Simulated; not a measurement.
Theory: DFT PBE, scalar-relativistic, plane waves, PAW. Settings: cutoff 420 eV, Γ-centred meshes spaced at most about 0.3 Å⁻¹, and about 0.25 Å⁻¹ or finer for metals (2π included), Gaussian smearing. No spin polarisation.

The zero of energy is the elements' standard structures at the same level; no fitted shifts are applied.

These are static total energies at zero pressure. Larger cells and other orderings weren't all tried, so the list isn't exhaustive. Spin–orbit coupling, which can matter for Ir and Pt, is left out.

A search for GeIrPt6 gave 4 distinct relaxed structures. Coordination counts Ir or Pt atoms around Ge (for each partner element, those within 1.25 times its shortest distance or 1.15 times the sum of covalent radii, where it is the nearest in units of that sum or under 1.3). Cells relaxed within their symmetry can be saddle points.

Question: What is the best candidate for GeIrPt6?

Answer: The one with space group Fm-3m (No. 225), reached from: a cell proposed by chemical analogy. It has a = 7.911 Å, 15.5 Å³/atom, no gap on the mesh. Around Ge lie 12 Pt at 2.80 Å; Ir is surrounded by 12 Pt at 2.80 Å; Pt is surrounded by 2 Ge at 2.80 Å, 2 Ir at 2.80 Å and 8 Pt at 2.80 Å. Its energy over the elements is −0.09 eV/atom. Whether it is stable depends on the other phases of the system, which aren't compared here. An observed structure of this formula, if there is one, may be missing.

```
CELL_PARAMETERS angstrom
0.00000 3.95556 3.95556
3.95556 0.00000 3.95556
3.95556 3.95556 0.00000
ATOMIC_POSITIONS crystal
Ge 0.00000 0.00000 0.00000
Ir 0.50000 0.50000 0.50000
Pt 0.50000 0.00000 0.00000
Pt 0.00000 0.50000 0.00000
Pt 0.00000 0.00000 0.50000
Pt 0.50000 0.50000 0.00000
Pt 0.00000 0.50000 0.50000
Pt 0.50000 0.00000 0.50000
```

Question: How much higher is the P4/mmm structure with 15.5 Å³/atom and coordination Ge 12 (reached from: TiAl6Mo type (P4/mmm))?

Answer: 63 meV/atom. It has no gap on its mesh.

Question: How much higher is the P-6m2 structure with 15.6 Å³/atom and coordination Ge 12 (reached from: PrYAl6 type (P-6m2))?

Answer: 73 meV/atom. It has no gap on its mesh.
